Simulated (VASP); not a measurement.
## MgO2: relaxation of cell and atoms with PBE

Crystal: MgO2.

```
Mg O
1.0
    -1.99930    1.99930    2.36353
     1.99930   -1.99930    2.36353
     1.99930    1.99930   -2.36353
Mg O
2 4
Direct
  0.25000 0.25000 0.00000
  0.75000 0.75000 0.00000
  0.12405 0.62405 0.74810
  0.62405 0.87595 0.50000
  0.87595 0.37595 0.25190
  0.37595 0.12405 0.50000
```

The cell was built by a generator and needn't be a form met in nature.

```yaml
Program: VASP 6.6.1
Task: relaxation of cell and atoms
Functional: PBE
Potentials_or_basis: VASP PAW PBE potentials, release 64 (Mg, O)
Cutoff: 600 eV
k_mesh: 8 × 8 × 8
Occupations: gaussian, width 0.01 eV
Spin: no spin polarisation
Target_pressure: 102 GPa
Dipole_correction: no
Further_INCAR_settings: ALGO = Normal; EDIFF = 1e-07; IBRION = 2; EDIFFG = -0.002; NSW = 80; ISIF = 3
Target_pressure: 102 GPa
```

```
Relaxed volume                                         : 6.29 Å³/atom
Relaxed cell                                           : a = 3.684 Å, b = 3.684 Å, c = 3.684 Å, α = 114.29°, β = 114.29°, γ = 100.22°
Space group after relaxing (to 0.05 Å)                 : I4/mcm (No. 140)
Energy change on relaxing (the enthalpy is what falls) : +2.4 meV/atom
Ionic steps                                            : 7
Pressure after relaxing                                : 102.0 GPa
Band gap on the k mesh                                 : 3.72 eV, indirect (least direct gap 4.71 eV)
```

The path:
```
step  energy change (eV)  largest force (eV/Å)  pressure (GPa)  volume (Å³)
   1              0.0000                0.2344          101.93        37.79
   2              0.0179                0.5544          101.19        37.77
   3              0.0012                0.0015          101.68        37.79
   4              0.0385                0.0013          102.53        37.73
   5              0.0173                0.0002          102.05        37.76
   6              0.0170                0.0002          102.05        37.76
   7              0.0142                0.0018          102.00        37.77
```

Final structure:
```yaml
crystal:
  lattice:
    - [-1.99890, 1.99890, 2.36292]
    - [1.99890, -1.99890, 2.36292]
    - [1.99890, 1.99890, -2.36292]
  atoms:
    - { symbol: Mg, position: [0.25000, 0.25000, 0.00000] }
    - { symbol: Mg, position: [0.75000, 0.75000, 0.00000] }
    - { symbol: O, position: [0.12463, 0.62463, 0.74927] }
    - { symbol: O, position: [0.62463, 0.87537, 0.50000] }
    - { symbol: O, position: [0.87537, 0.37537, 0.25073] }
    - { symbol: O, position: [0.37537, 0.12463, 0.50000] }
```

Levels at points of the mesh, in eV from the valence-band top:
| k point | band 10 | band 11 | band 12 | band 13 | band 14 | band 15 | band 16 | band 17 | band 18 |
| --- | --- | --- | --- | --- | --- | --- | --- | --- | --- |
| (0.00, 0.00, 0.00) | -5.54 | -4.71 | -3.89 | -3.89 | -0.52 | 5.15 | 5.15 | 8.37 | 11.61 |
| (0.50, 0.00, 0.00) | -5.05 | -2.85 | -2.85 | -2.38 | -2.38 | 3.83 | 3.83 | 11.15 | 11.15 |
| (0.50, 0.50, 0.00) | -4.57 | -4.36 | -2.87 | -2.59 | -1.63 | 4.47 | 4.88 | 10.73 | 10.76 |
| (0.50, 0.50, 0.50) | -6.89 | -4.11 | -1.66 | -1.66 | 0.00 | 4.92 | 4.92 | 12.31 | 13.11 |

Wall time 100 s on 1 thread of AMD EPYC 9R45 (Zen 5), on a shared host, peak memory 0.17 GiB.

Caveat: the pressure on the cell as given is tens of GPa; the cell is relaxed towards a set pressure, so the enthalpy falls and the energy may rise. A k mesh can miss the band edges.
